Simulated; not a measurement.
**MnSb2, all-electron reference calculation**

System: MnSb2 placed on the sites of the fluorite structure (a generated, not necessarily known, phase), then sheared and rattled.

PBE on LAPW, all electrons: scalar relativity, no spin–orbit coupling, point nuclei. Sampling: 2×2×2 (shift 0.5, 0.5, 0.5 mesh steps) mesh with 0.15 eV Fermi–Dirac smearing (a coarse mesh, not converged over the zone). For a metal, stress, forces and moments on so few k-points can be far from the converged ones. On this fcc-type cell the shift lowers the mesh's symmetry. No spin polarisation. So it leaves out the moments that atoms of Mn often carry. Labels count atoms in the order given.

```
Mn Sb
1.0
    -3.24271   -0.00796    3.32714
     0.06951    3.15812    3.38869
    -3.27121    3.12507   -0.03646
Mn Sb
1 2
Direct
  0.50014 0.85716 0.54841
  0.72914 0.14092 0.82502
  0.23668 0.62153 0.33085
```

Question: Predict the output of the run.

Answer: 
| atom | Fx (eV/Å) | Fy (eV/Å) | Fz (eV/Å) |
| --- | --- | --- | --- |
| Mn1 | -0.164 | 0.432 | 0.160 |
| Sb2 | -0.118 | -0.473 | -0.063 |
| Sb3 | 0.282 | 0.041 | -0.098 |

Stress xx yy zz yz xz xy in GPa, positive in compression: -7.69 -5.56 -7.24 -3.67 2.92 4.08.

| Property | Result |
| --- | --- |
| All-electron E − TS, for this scheme | -384273.792 eV |
| Pressure | -6.83 GPa |
| Largest force | 0.491 eV/Å |

Question: Switch to r2SCAN by all-electron PAW datasets generated for the cell without frozen cores, scalar-relativistic, point nucleus, all else held.

Answer: Against PBE, the pressure goes down by 2.03 GPa to -8.86 GPa, and the forces move by 0.059 eV/Å (r.m.s. over the atoms).

```tsv
atom	Fx (eV/Å)	Fy (eV/Å)	Fz (eV/Å)
Mn1	-0.146	0.387	0.155
Sb2	-0.160	-0.426	-0.020
Sb3	0.306	0.039	-0.135
```

Question: Repeat with LDA (PW92) by all-electron full-potential LAPW, scalar-relativistic, point nucleus.

Answer: Beside PBE, the pressure decreases by 5.53 GPa to -12.36 GPa, and the forces move by 0.088 eV/Å (r.m.s. over the atoms).

Forces in eV/Å:
```
Mn1  -0.138  0.318  0.137
Sb2  -0.107 -0.432 -0.064
Sb3   0.244  0.114 -0.073
```

Question: Switch to PBE (spin-polarised), all else held. Spin-polarised from the start moments 5, 0, 0 μB (atoms as listed), with no search for lower states.

Answer: Compared with PBE without spin, the pressure rises by 8.01 GPa to 1.18 GPa, and the forces move by 0.191 eV/Å (r.m.s. over the atoms). The free energy falls by 198.1 meV an atom. The total moment is 2.94 μB and the absolute moment is 3.49 μB.

Forces (eV/Å): Mn1 (-0.140, 0.572, 0.111); Sb2 (-0.172, -0.360, -0.085); Sb3 (0.312, -0.213, -0.026).
